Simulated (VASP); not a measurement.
Write the native input for VASP 6.6.1 that does the following.

```yaml
Task: work function
Functional: PBE
Dispersion: D3(BJ)
Potentials_or_basis: VASP PAW PBE potentials, release 64 (Si, Ni)
Cutoff: 520 eV
k_mesh: 10 × 10 × 1
Occupations: methfessel-paxton, width 0.1 eV
Spin: no spin polarisation
Dipole_correction: yes
Further_INCAR_settings: ALGO = Normal; EDIFF = 1e-06
```

The structure of Si2Ni lies in POSCAR:

```
Si2Ni                                   
1.0
    3.8668983000      0.0000000000      0.0000000000
   -1.9334491000      3.3488322000      0.0000000000
    0.0000000000      0.0000000000     30.6252887400
  Si              Ni            
     4     2
Direct
     0.6666669999999968    0.3333330000000032    0.4280994112633844
     0.0000000000000000    0.0000000000000000    0.4728383888148167
     0.3333340000000007    0.6666659999999993    0.5271649111851863
     0.6666669999999968    0.3333330000000032    0.5719005887366158
     0.3333340000000007    0.6666659999999993    0.4503168218515196
     0.0000000000000000    0.0000000000000000    0.5496798781484774
```

The cell was built by a generator and needn't be a form met in nature.

These files were run (other wordings do the same):

INCAR

```
PREC = Accurate
ENCUT = 520
EDIFF = 1E-6
ISMEAR = 1
SIGMA = 0.1
LREAL = False
LASPH = True
NELM = 150
ALGO = Normal
ISIF = 2
LWAVE = False
LCHARG = True
LDIPOL = True
IDIPOL = 3
DIPOL = 0.5 0.5 0.500
GGA = PE
IVDW = 12
LVHAR = True
LVACPOTAV = True
KPAR = 2
```

KPOINTS

```
regular mesh
0
Gamma
  10 10 1
```

Potentials or basis: VASP PAW PBE potentials, release 64 (Si, Ni).

Launch:

```bash
$ cat potpaw_PBE.64/Si/POTCAR potpaw_PBE.64/Ni/POTCAR > POTCAR
$ mpirun -np 2 vasp_std > vasp.out
```

It gave:

The largest force is 0.126 eV/Å, the band gap on the k mesh is none (metal or under the smearing width) and the dispersion energy per atom is -0.294 eV. The work function of the upper face is 4.54 eV. The work function of the lower face is 4.54 eV.

It took 110 s on 2 MPI ranks on Intel(R) Xeon(R) 6975P-C (Granite Rapids) (shared host), peak memory 0.53 GiB a rank.
